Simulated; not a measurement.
Relaxing Ti2Ni

These are results of DFT PBE, scalar-relativistic, plane waves, PAW, not measurements. Cutoff 420 eV, Γ-centred k mesh, Gaussian smearing, no spin polarisation in the final step.

A relaxed cell is given with its space group left out.

```
CELL_PARAMETERS angstrom
4.39909 0.00000 0.00000
-2.19954 3.80972 0.00000
0.00000 0.00000 2.54711
ATOMIC_POSITIONS crystal
Ti 0.33333 0.66667 0.50000
Ti 0.66667 0.33333 0.50000
Ni 0.00000 0.00000 0.00000
```

The zero of energy is the elements' standard structures at the same level; no fitted shifts are applied.

Q: What space group does it have?

A: P6/mmm (No. 191). Conventional cell: a = 4.399 Å, c = 2.547 Å. Around Ti lie 5 Ti at 2.54–2.55 Å and 6 Ni at 2.84 Å; Ni has 2 Ni at 2.55 Å and 12 Ti at 2.84 Å.

Q: How far does it lie from the elements in energy?

A: 0.06 eV/atom.

Q: Is it a metal?

A: Yes, bands cross the Fermi level on the 12×12×18 mesh.

The final run used a 12×12×18 mesh on its 3-atom cell and 0.10 eV smearing. For metals, differences of a few meV/atom aren't resolved. The cell came from a trial start, so Ti2Ni may not exist in this structure.

Cost: 3 runs of about 1.8 core-minutes in all, on Arm Neoverse V1 (shared hosts).